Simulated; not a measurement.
**ThSO (PbFCl-type structure)**

Computed with an electronic-structure code (plane waves, PAW, 420 eV cutoff): PBE, scalar-relativistic, no spin polarisation, Γ-centred 6×6×4 mesh, 0.05 eV Gaussian smearing. The datasets are the program's generated set soft_2.

```xyz
6
Lattice="3.9784 0.0000 0.0000 0.0000 3.9784 0.0000 0.0000 0.0000 6.7844" Properties=species:S:1:pos:R:3 pbc="T T T"
Th    1.9892    0.0000    1.3559
Th    0.0000    1.9892    5.4285
O     0.0000    0.0000    0.0000
O     1.9892    1.9892    0.0000
S     1.9892    0.0000    4.3288
S     0.0000    1.9892    2.4556
```

The start was a prototype's sites filled with these elements; the Crystallography Open Database holds the compound in this structure.

Elastic constants come from the stress of slightly strained cells with relaxed atoms, in GPa, Voigt order xx, yy, zz, yz, xz, xy in the Cartesian frame of the vectors above.

```
230  90 100   0   0   0
 90 230 100   0   0   0
100 100 183   0   0   0
  0   0   0  63   0   0
  0   0   0   0  63   0
  0   0   0   0   0  79
```

Is the crystal mechanically stable, and what are its polycrystalline moduli?

Stable against homogeneous strain: the smallest eigenvalue of the tensor is 63 GPa. Hill averages: K = 135 GPa, G = 64 GPa, E = 165 GPa, ν = 0.30.

The equation of state, an independent route, gives B0 = 134 GPa; its match is the Reuss value, 135 GPa, which holds for uniform pressure.

Run time: 120 s on 4 threads of Arm Neoverse V2, with other jobs on the host, peak memory 0.56 GiB.

 Scalar-relativistic only: spin–orbit splittings of the heavy atoms' levels are missing.
